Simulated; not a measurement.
**HfSi2 in the ZrSi2-type structure**

Computed with an electronic-structure code (plane waves, PAW, 420 eV cutoff): PBE with spin–orbit coupling, two-component spinors, 8×8×8 k-mesh, Gaussian smearing of 0.05 eV. The datasets are the program's generated set soft_2.

```yaml
crystal:
  lattice:
    - [1.83555, -7.29500, 0.00000]
    - [1.83555, 7.29500, 0.00000]
    - [0.00000, 0.00000, 3.66533]
  atoms:
    - { symbol: Hf, position: [0.60545, 0.39455, 0.25000] }
    - { symbol: Hf, position: [0.39455, 0.60545, 0.75000] }
    - { symbol: Si, position: [0.94574, 0.05426, 0.25000] }
    - { symbol: Si, position: [0.05426, 0.94574, 0.75000] }
    - { symbol: Si, position: [0.25008, 0.74992, 0.25000] }
    - { symbol: Si, position: [0.74992, 0.25008, 0.75000] }
```

The start was a prototype's sites filled with these elements; the Crystallography Open Database holds the compound in this structure.

The cell is relaxed to zero pressure at this level.

The cell has space group Cmcm (read at 0.01 Å). In it the stress is -0.05, 0.03, 0.02, 0.00, 0.00, 0.00 GPa, so the shape isn't fully relaxed, and the largest force component 0.007 eV/Å. Each change below starts from this cell, without further relaxation. Stress is in GPa, positive in compression, in the order xx, yy, zz, yz, xz, xy; energies are counted from the cell above and are free energies with the smearing's entropy, which match forces and stress in a metal.

**Question.** What happens when atom 3 (Si) is moved by 0.12 Å along z?

**Answer.** The energy changes by 97.4 meV per cell, and the force on it along the shift is -1.633 eV/Å (−F/u = 13.60 eV/Å²). Stress: 0.42, 0.46, 0.49, -0.54, 0.00, 0.00.
```
atom  Fx (eV/Å)      Fy      Fz
 Hf1      0.000   0.003   0.057
 Hf2      0.000   0.058   0.967
 Si3      0.000   0.050  -1.633
 Si4      0.000  -0.110   0.602
 Si5      0.000   0.008   0.051
 Si6      0.000  -0.009  -0.045
```

**Question.** What stress follows from an engineering strain of 1 % in xz, atoms carried along?

**Answer.** -0.03, 0.02, 0.07, 0.00, -1.25, 0.00 GPa; the energy changes by 3.8 meV per cell.
The change of the stress over the strain gives a clamped-atom stiffness of about 125 GPa for this component.
In a harmonic crystal the energy would rise by V(½Cε² − σ₀ε), with σ₀ the stress of the unstrained cell, = 3.8 meV, which matches.

Run times: 3 timed runs behind this (inputs of 6 atoms) took 53 s to 5 min of wall time each, on 4 threads of AMD EPYC 7R43 (Zen 3). Launch command: `dft run input.yaml --threads 4 --pin off --max-ram 7168MiB --backend cpu --events-out ev --progress --plain --runs-dir out`. The hosts were shared, so the times are rough. The program was a development build.
